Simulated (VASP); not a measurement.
# LaAs in VASP: one cell, several levels of theory, part 2 of 2

The system is LaAs, a lower-symmetry cell derived from the zincblende prototype, a generated structure that needn't be the ground state.

VASP 6.6.1, plane waves, PAW.

### Step 3. r2SCAN

Contents of INCAR:

```
ENCUT = 520.000000
SIGMA = 0.010000
EDIFF = 1.00e-07
ALGO = Normal
METAGGA = R2SCAN
PREC = Accurate
IBRION = -1
ISIF = 2
ISMEAR = 0
NBANDS = 15
NELM = 120
NSW = 0
LASPH = .TRUE.
LCHARG = .TRUE.
LELF = .TRUE.
LWAVE = .FALSE.
LREAL = .FALSE.
```

Contents of KPOINTS:

```
KPOINTS created by Atomic Simulation Environment
0
Gamma
6 6 6
0 0 0
```

Contents of KPOINTS_OPT:

```
special points
7
Reciprocal
0.0000000000 0.0000000000 0.0000000000 1
-0.5000000000 -0.5000000000 0.0000000000 1
-0.3750000000 -0.3750000000 0.2500000000 1
-0.3750000000 0.0000000000 0.3750000000 1
0.0000000000 0.0000000000 0.5000000000 1
-0.5000000000 -0.2500000000 0.2500000000 1
0.2500000000 -0.2500000000 -0.5000000000 1
```

Contents of POSCAR:

```
La As
 1.0000000000000000
     0.0000000000000000    3.5113158623000000    3.4001315603000002
     3.5113158623000000    0.0000000000000000    3.4001315603000002
     3.5113158623000000    3.5113158623000000    0.0000000000000000
 La  As
   1   1
Cartesian
  0.0000000000000000  0.0000000000000000  0.0000000000000000
  1.7556579311500005  1.7556579311500005  1.7000657801500001
```

Command:

```console
$ mpirun -np 1 vasp_std
```

Printed to the terminal (iteration lines stand in OSZICAR):

```text
POSCAR found type information on POSCAR LaAs
 POSCAR found :  2 types and       2 ions
 -----------------------------------------------------------------------------
|                                                                             |
|                                                                             |
|     You enforced a specific xc type in the INCAR file but a different       |
|     I HOPE YOU KNOW WHAT YOU ARE DOING!                                     |
|                                                                             |
 -----------------------------------------------------------------------------

 LDA part: xc-table for (None), standard interpolation
 POSCAR, INCAR and KPOINTS ok, starting setup
 FFT: planning ... GRIDC
 FFT: planning ... GRID_SOFT
 FFT: planning ... GRID
 WAVECAR not read
 entering main loop
 Start KPOINTS_OPT (optional k-point list driver)
k-point batch [1-7\7]
```

OSZICAR, cut to the lines that bear on the results:

```text
N       E                     dE             d eps       ncg     rms          rms(c)
DAV:   1     0.111892741265E+03    0.11189E+03   -0.56515E+03   900   0.122E+03
DAV:   2    -0.328999752312E+02   -0.14479E+03   -0.13306E+03  1178   0.184E+02
DAV:   3    -0.508370983360E+02   -0.17937E+02   -0.17581E+02  1280   0.115E+02
DAV:   4    -0.516929520502E+02   -0.85585E+00   -0.85351E+00  1754   0.197E+01
DAV:   5    -0.517168766315E+02   -0.23925E-01   -0.23918E-01  1172   0.310E+00    0.413E+00
DAV:   6    -0.470252675509E+02    0.46916E+01   -0.22265E+00  1472   0.850E+00    0.253E+00
DAV:   7    -0.470605053581E+02   -0.35238E-01   -0.13215E+00  1592   0.548E+00    0.122E+00
DAV:   8    -0.470738889886E+02   -0.13384E-01   -0.30409E-01  1664   0.376E+00    0.647E-01
DAV:   9    -0.470727890181E+02    0.11000E-02   -0.43591E-02  1045   0.122E+00    0.269E-01
DAV:  10    -0.470720743328E+02    0.71469E-03   -0.21682E-02  1696   0.126E+00    0.113E-01
[... 12 lines left out ...]
   1 F= -.47072490E+02 E0= -.47072490E+02  d E =-.499029E-16
[... 1 lines left out ...]
DAV:   1     0.879379810823E+03   -0.27367E+04      210
DAV:   2    -0.132272384932E+03   -0.10117E+04      274
DAV:   3    -0.250528047762E+03   -0.11826E+03      308
DAV:   4    -0.255551039185E+03   -0.50230E+01      392
DAV:   5    -0.255650127627E+03   -0.99088E-01      274
DAV:   6    -0.255661011961E+03   -0.10884E-01      392
DAV:   7    -0.255661286039E+03   -0.27408E-03      266
DAV:   8    -0.255661329150E+03   -0.43111E-04      392
DAV:   9    -0.255661330352E+03   -0.12021E-05      259
DAV:  10    -0.255661330503E+03   -0.15138E-06      357
DAV:  11    -0.255661330510E+03   -0.62050E-08      238
```

OUTCAR, selected sections:

```text
k-points           NKPTS =     30   k-points in BZ     NKDIM =     30   number of bands    NBANDS=     15

   NELECT =      16.0000    total number of electrons

   dimension x,y,z NGX =    36 NGY =   36 NGZ =   40
   dimension x,y,z NGXF=    72 NGYF=   72 NGZF=   80

  energy-cutoff  :      520.00
  volume of cell :       83.84
      direct lattice vectors                 reciprocal lattice vectors
     0.000000000  3.511315862  3.400131560    -0.142396759  0.142396759  0.147053133
     3.511315862  0.000000000  3.400131560     0.142396759 -0.142396759  0.147053133
     3.511315862  3.511315862  0.000000000     0.142396759  0.142396759 -0.147053133

 k-points in reciprocal lattice and weights: KPOINTS created by Atomic Simulation Env
   0.00000000  0.00000000  0.00000000       0.005
   0.16666667 -0.00000000  0.00000000       0.037
   0.33333333 -0.00000000  0.00000000       0.037
   0.50000000 -0.00000000  0.00000000       0.019
   0.16666667  0.16666667  0.00000000       0.009
   0.33333333  0.16666667  0.00000000       0.037
   0.50000000  0.16666667  0.00000000       0.037
  -0.33333333  0.16666667  0.00000000       0.037
[... 22 more k-points ...]

 E-fermi :   2.7065

 k-point     1 :       0.0000    0.0000    0.0000
  band No.  band energies     occupation
      1     -30.7170      2.00000
      2     -13.9176      2.00000
      3     -13.9104      2.00000
      4     -13.9103      2.00000
      5      -6.5738      2.00000
      6       1.5603      2.00000
      7       1.5604      2.00000
      8       1.5999      2.00000
      9       4.5365      0.00000
     10       5.5411      0.00000
     11       5.5411      0.00000
     12       5.5593      0.00000
     13       5.6877      0.00000
     14       5.6878      0.00000
     15       5.6927      0.00000

 k-point     2 :       0.1667   -0.0000    0.0000
  band No.  band energies     occupation
      1     -30.7148      2.00000
      2     -13.9658      2.00000
      3     -13.9202      2.00000
      4     -13.9172      2.00000
      5      -6.4627      2.00000
      6       1.4084      2.00000
      7       1.6536      2.00000
      8       1.6930      2.00000
      9       4.9462      0.00000
     10       5.4305      0.00000
     11       5.4891      0.00000
     12       5.5350      0.00000
     13       5.6379      0.00000
     14       5.6496      0.00000
     15       5.6906      0.00000

 k-point     3 :       0.3333   -0.0000    0.0000
  band No.  band energies     occupation
      1     -30.7105      2.00000
      2     -14.0671      2.00000
      3     -13.9311      2.00000
      4     -13.9307      2.00000
      5      -6.2524      2.00000
      6       1.3790      2.00000
      7       1.8188      2.00000
      8       1.8870      2.00000
      9       5.2329      0.00000
     10       5.3912      0.00000
     11       5.4295      0.00000
     12       5.5074      0.00000
     13       5.6414      0.00000
     14       5.6436      0.00000
     15       5.6931      0.00000

 k-point     4 :       0.5000   -0.0000    0.0000
  band No.  band energies     occupation
      1     -30.7083      2.00000
      2     -14.1161      2.00000
      3     -13.9374      2.00000
      4     -13.9365      2.00000
      5      -6.1539      2.00000
      6       1.5063      2.00000
      7       1.8866      2.00000
      8       1.9704      2.00000
      9       5.2364      0.00000
     10       5.4364      0.00000
     11       5.4365      0.00000
     12       5.4541      0.00000
     13       5.6486      0.00000
     14       5.6506      0.00000
     15       5.6943      0.00000

 k-point     5 :       0.1667    0.1667    0.0000
  band No.  band energies     occupation
      1     -30.7139      2.00000
      2     -13.9738      2.00000
      3     -13.9263      2.00000
      4     -13.9263      2.00000
      5      -6.4272      2.00000
      6       1.2727      2.00000
      7       1.7508      2.00000
      8       1.7508      2.00000
      9       5.0322      0.00000
     10       5.2757      0.00000
     11       5.5594      0.00000
     12       5.5721      0.00000
     13       5.5721      0.00000
     14       5.6969      0.00000
     15       5.6969      0.00000

 k-point     6 :       0.3333    0.1667    0.0000
  band No.  band energies     occupation
      1     -30.7103      2.00000
      2     -14.0490      2.00000
      3     -13.9422      2.00000
      4     -13.9410      2.00000
      5      -6.2519      2.00000
      6       1.2010      2.00000
      7       1.9271      2.00000
      8       1.9505      2.00000
      9       4.9727      0.00000
     10       5.3668      0.00000
     11       5.4909      0.00000
     12       5.5704      0.00000
     13       5.6115      0.00000
     14       5.6699      0.00000
     15       5.7037      0.00000

 k-point     7 :       0.5000    0.1667    0.0000
  band No.  band energies     occupation
      1     -30.7075      2.00000
      2     -14.1055      2.00000
      3     -13.9611      2.00000
      4     -13.9466      2.00000
      5      -6.1176      2.00000
      6       1.4716      2.00000
      7       1.9390      2.00000
      8       2.0394      2.00000
      9       4.9818      0.00000
     10       5.4166      0.00000
     11       5.4512      0.00000
     12       5.5236      0.00000
     13       5.6329      0.00000
     14       5.6585      0.00000
     15       5.7087      0.00000

 k-point     8 :      -0.3333    0.1667    0.0000
  band No.  band energies     occupation
      1     -30.7084      2.00000
      2     -14.0864      2.00000
      3     -13.9674      2.00000
      4     -13.9375      2.00000
      5      -6.1478      2.00000
      6       1.5387      2.00000
      7       1.8565      2.00000
      8       1.9536      2.00000
      9       5.0955      0.00000
     10       5.3038      0.00000
     11       5.4533      0.00000
     12       5.5265      0.00000
     13       5.6415      0.00000
     14       5.6461      0.00000
     15       5.7160      0.00000

[... the tables of k-points 9 to 30 left out ...]

  Total       -1.4087498     -1.4087498     -1.2910697      0.0000000      0.0000000      0.0000000
  in kB      -26.9202401    -26.9202401    -24.6714554      0.0000000      0.0000000      0.0000000
  external PRESSURE =     -26.1706452 kB  Pullay stress =       0.0000000 kB

 POSITION                                       TOTAL-FORCE (eV/Angst)
 -----------------------------------------------------------------------------------
      0.00000      0.00000      0.00000        -0.000000     -0.000000      0.000000
      1.75566      1.75566      1.70007         0.000000      0.000000     -0.000000
 -----------------------------------------------------------------------------------
    total drift:                               -0.000002     -0.000002     -0.000000

  FREE ENERGIE OF THE ION-ELECTRON SYSTEM (eV)
  ---------------------------------------------------
  free  energy   TOTEN  =       -47.0724904466 eV

  energy  without entropy=      -47.0724904466  energy(sigma->0) =      -47.07249045
```

Wall time 3.5 min (1 MPI rank of Intel Xeon Platinum 8488C, shared host); peak memory 0.26 GiB.

The levels at the points of KPOINTS_OPT are read from vasprun.xml.

Near the gap, in eV above the top of the last filled band v; c is the band after it:

```tsv
point	v−1	v	c	c+1
Γ	-1.10	-1.06	1.88	2.88
X	-0.10	-0.10	1.81	2.74
U	-0.43	-0.31	1.74	2.78
K	-0.41	-0.26	1.72	2.77
L	-0.77	-0.69	2.58	2.78
W	-0.93	-0.07	1.70	2.72
```

The r2SCAN gap is 1.66 eV, direct at (0.25, -0.25, -0.50). The pressure is -2.62 GPa; the forces vanish within 0.01 eV/Å.

### Step 4. What came out

This closing draws on all 2 parts.

| level | gap (eV) | pressure (GPa) |
| --- | --- | --- |
| PBE | 1.41 | -2.29 |
| r2SCAN | 1.66 | -2.62 |

What this shows: The gap runs from 1.41 eV (PBE) to 1.66 eV (r2SCAN). Spin-orbit coupling is left out, though the cell holds La (Z = 57); in an element this heavy it can shift bands and gaps by tenths of an eV.
